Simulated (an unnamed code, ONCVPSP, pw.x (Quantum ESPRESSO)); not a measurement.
**La (Z = 57): does the ONCV potential hold in the solid?**

| Item | Value |
| --- | --- |
| Element | lanthanum (La) |
| Generator | ONCVPSP 4.0.1.1 (patched build) |
| Type | optimised norm-conserving Vanderbilt (ONCV) |
| Functional | PBE |
| Relativity | scalar-relativistic |
| Frozen core | [Kr] 4d10 |
| Valence charge | 11 |
| Reference configuration | 5s2 5p6 5d2 6s1 |
| Partial waves | 5s+6s: rc 2.60 bohr, ncon 4, nbas 8, qcut 4.3 1/bohr, 2 projectors; 5p: rc 1.95 bohr, ncon 4, nbas 7, qcut 4.1 1/bohr, 2 projectors, debl 3.9 Ha; 5d: rc 2.95 bohr, ncon 4, nbas 9, qcut 3 1/bohr, 2 projectors, debl 1.7 Ha; f scattering state at 0.18 Ha: rc 3.20 bohr, ncon 4, nbas 8, qcut 4 1/bohr, 2 projectors, debl 1.9 Ha |
| Local potential | polynomial inside 1.40 bohr (lpopt 5, dvloc0 6 Ha) |
| Core correction | Teter function, fcfact 5.25, rcfact 1.5 |

In the f channel the program set the typed energies aside and used -0.101, 1.799 Ha.

Crystal test: sc La in pw.x 7.5, no spin, 10³ k-points, Fermi–Dirac smearing 0.01 Ry, cutoffs 90/360 Ry. The reference is all-electron LAPW (unnamed code) with the same functional, mesh and smearing; V0 and B0 come from Birch–Murnaghan fits to the pressures at five volumes. Errors are pseudo minus all-electron; Δ is the rms difference of the E(V) curves that follow from these fits, minima aligned, over ±6 % about the mean V0. Mesh and smearing are coarse, so the numbers serve the comparison and aren't converged zero-temperature values; the lattice is a test structure that the element need not adopt.

| V (Å³/atom) | P all-electron (GPa) | P pseudo (GPa) |
| --- | --- | --- |
| 35.159 | 1.20 | 1.13 |
| 36.084 | 0.55 | 0.52 |
| 37.009 | -0.04 | -0.04 |
| 37.934 | -0.56 | -0.54 |
| 38.859 | -1.03 | -0.99 |

All-electron: a0 = 3.331 Å (V0 = 36.94 Å³/atom), B0 = 22.3 GPa.

Pseudopotential: mean pressure error (GPa): -0.01; a0 (Å): 3.330; a0 error (%): -0.01; B0 error (%): -4.5; Δ (meV/atom): 0.2.

At the middle volume, how do free energy and pressure move when the wave cutoff is lowered (ecutrho kept at four times it)?

```json
{"cutoff (Ry)": "40", "shift of F (meV/atom)": "+190.1", "shift of P (GPa)": "-0.69"}
{"cutoff (Ry)": "54", "shift of F (meV/atom)": "+151.1", "shift of P (GPa)": "-0.74"}
{"cutoff (Ry)": "72", "shift of F (meV/atom)": "+24.8", "shift of P (GPa)": "-0.91"}
```

The run at the middle volume (56 k-points, 8 iterations) took about 64 s on one core of a shared host (Neoverse-N1, 64 threads, 124 GiB, load 48).
